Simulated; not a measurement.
**A F vacancy in rutile ZnF2, 71 atoms, charge 0**

Computed with DFT, PBEsol, PAW, plane waves.

Command:

```sh
dft run in.yaml --threads 8 --pin off --max-ram 118750MiB --runs-dir r --events-out ev --progress --plain --backend cuda --devices 0,
```

The input less its lattice and atoms (starting moments on atoms near the defect: 1 μB in all):

```yaml
crystal:
  symmetry: { detect: false }
kpoints:
  mp_grid: { grid: [1, 1, 1], shift: [0.25, 0.25, 0.25] }
hamiltonian:
  xc: pbesol
magnetization:
  spin_polarized: true
scf:
  occupations: { method: fermi_dirac, width: 0.01 }
relax:
  f_tol: 0.03
  max_steps: 80
  escape_saddle: false
  adjacent_minimum: "off"
output:
  forces: true
  eigenvalues: true
  populations: true
```

Start:

```
Zn F
1.0
     9.43424    0.00000    0.00000
     0.00000    9.43424    0.00000
     0.00000    0.00000    9.38586
Zn F
24 47
Direct
  0.00377 0.00321 0.00163
  0.00202 0.00076 0.33209
  0.00055 0.00202 0.66469
  0.99753 0.50337 0.00289
  0.00272 0.50091 0.33502
  0.00176 0.50062 0.66839
  0.50183 0.00056 0.00032
  0.50213 0.00097 0.33436
  0.49973 0.00131 0.66443
  0.49950 0.49999 0.00392
  0.49890 0.50080 0.33589
  0.50095 0.49590 0.66886
  0.24858 0.24834 0.16730
  0.24777 0.25260 0.50282
  0.25417 0.25140 0.83359
  0.24719 0.75253 0.16526
  0.25144 0.75207 0.49938
  0.24757 0.75143 0.83264
  0.74887 0.24673 0.16601
  0.75184 0.24877 0.49483
  0.74846 0.24674 0.83256
  0.74928 0.74936 0.16828
  0.75188 0.75002 0.49757
  0.75102 0.75134 0.83278
  0.15436 0.15467 0.00220
  0.15310 0.15217 0.33325
  0.15137 0.14657 0.66389
  0.15235 0.64953 0.00155
  0.14850 0.65003 0.33127
  0.15101 0.65048 0.66572
  0.65272 0.15070 0.99630
  0.65107 0.14870 0.33469
  0.65483 0.15174 0.67046
  0.65224 0.65442 0.00369
  0.65071 0.65043 0.33490
  0.65203 0.65333 0.66420
  0.34808 0.34938 0.00037
  0.34878 0.34705 0.32955
  0.34729 0.34758 0.66575
  0.34693 0.84461 0.99742
  0.34560 0.84794 0.33167
  0.34756 0.84655 0.66961
  0.85005 0.34935 0.99764
  0.84785 0.34779 0.33488
  0.84566 0.34623 0.66160
  0.85073 0.84776 0.99680
  0.84480 0.85002 0.33588
  0.85218 0.84819 0.66937
  0.09968 0.39880 0.16860
  0.09822 0.40161 0.49831
  0.09997 0.39558 0.83437
  0.09713 0.90357 0.16644
  0.09940 0.90117 0.50176
  0.10043 0.90106 0.83340
  0.60093 0.40070 0.16663
  0.59873 0.40280 0.83132
  0.59830 0.90293 0.16925
  0.59678 0.89937 0.50040
  0.59719 0.90010 0.83521
  0.40394 0.10265 0.16522
  0.40053 0.09443 0.50304
  0.40636 0.09773 0.83682
  0.40384 0.59931 0.16546
  0.40624 0.59673 0.50121
  0.40172 0.59710 0.83352
  0.90299 0.09731 0.16673
  0.90273 0.10211 0.50557
  0.90228 0.09745 0.83549
  0.89868 0.59843 0.16262
  0.90093 0.59637 0.50015
  0.90260 0.59795 0.83146
```

Steps:

```json
{"step": "start", "energy less the first (eV)": "0.000", "largest force component (eV/Å)": "0.558"}
{"step": "1", "energy less the first (eV)": "-0.179", "largest force component (eV/Å)": "0.374"}
{"step": "2", "energy less the first (eV)": "-0.353", "largest force component (eV/Å)": "0.013"}
{"step": "3", "energy less the first (eV)": "-0.353", "largest force component (eV/Å)": "0.013"}
```

End:

```xyz
71
Lattice="9.4342 0.0000 0.0000 0.0000 9.4342 0.0000 0.0000 0.0000 9.3859" Properties=species:S:1:pos:R:3 pbc="T T T"
Zn    9.4279    0.0072    0.0005
Zn    0.0068    9.4284    3.1269
Zn    0.0097    9.4283    6.2603
Zn    0.0082    4.7109    0.0015
Zn    0.0064    4.7221    3.1314
Zn    0.0053    4.7207    6.2571
Zn    4.7258    9.4244    0.0026
Zn    4.7166    9.4309    3.1320
Zn    4.7139    9.4338    6.2575
Zn    4.7134    4.7231    0.0021
Zn    4.7284    4.7066    3.1335
Zn    4.7242    4.7119    6.2573
Zn    2.3640    2.3523    1.5650
Zn    2.3539    2.3464    4.6943
Zn    2.3683    2.3561    7.8239
Zn    2.3618    7.0746    1.5650
Zn    2.3663    7.0750    4.6947
Zn    2.3585    7.0731    7.8247
Zn    7.0755    2.3627    1.5651
Zn    7.0871    2.3497    4.6934
Zn    7.0723    2.3617    7.8239
Zn    7.0808    7.0682    1.5654
Zn    7.0902    7.0824    4.6947
Zn    7.0825    7.0712    7.8227
F     1.4296    1.4324    0.0007
F     1.4302    1.4332    3.1261
F     1.4342    1.4292    6.2639
F     1.4405    6.1409    0.0030
F     1.4446    6.1473    3.1323
F     1.4435    6.1465    6.2549
F     6.1556    1.4263    0.0027
F     6.1160    1.4761    3.1513
F     6.1147    1.4772    6.2365
F     6.1493    6.1545    9.3848
F     6.1746    6.1150    3.1443
F     6.1729    6.1168    6.2463
F     3.2848    3.2822    0.0044
F     3.3187    3.2615    3.1417
F     3.3240    3.2578    6.2444
F     3.2930    7.9920    0.0016
F     3.2926    7.9902    3.1312
F     3.2901    7.9939    6.2593
F     8.0113    3.2790    0.0001
F     7.9634    3.3171    3.1504
F     7.9619    3.3161    6.2368
F     8.0021    8.0052    0.0017
F     8.0053    8.0024    3.1251
F     8.0061    8.0027    6.2621
F     0.9280    3.7838    1.5758
F     0.9250    3.7811    4.6954
F     0.9285    3.7818    7.8141
F     0.9285    8.5105    1.5610
F     0.9307    8.5071    4.6919
F     0.9262    8.5057    7.8273
F     5.6486    3.7925    1.5614
F     5.6455    3.7933    7.8268
F     5.6524    8.5070    1.5754
F     5.6549    8.5117    4.6946
F     5.6531    8.5094    7.8134
F     3.7921    0.9149    1.5644
F     3.7750    0.9023    4.6927
F     3.7956    0.9192    7.8295
F     3.7964    5.6401    1.5729
F     3.8151    5.6204    4.6947
F     3.7894    5.6372    7.8168
F     8.5033    0.9325    1.5759
F     8.5139    0.9223    4.6944
F     8.5027    0.9317    7.8127
F     8.5175    5.6422    1.5624
F     8.5278    5.6537    4.6936
F     8.5188    5.6422    7.8250
```

Self-consistency was reached.

Time: 5.9 s of wall time on one NVIDIA GB300 with 8 processor threads, on a host shared with other runs; peak host memory 1.9 GiB.

(1) How much energy did the relaxation gain, and which atom moved most?

## Answers

(1) 0.35 eV in 3 steps, from a start with small random displacements; atom 33 (F) moved 0.10 Å, the median atom 0.03 Å (drift of the whole cell removed).
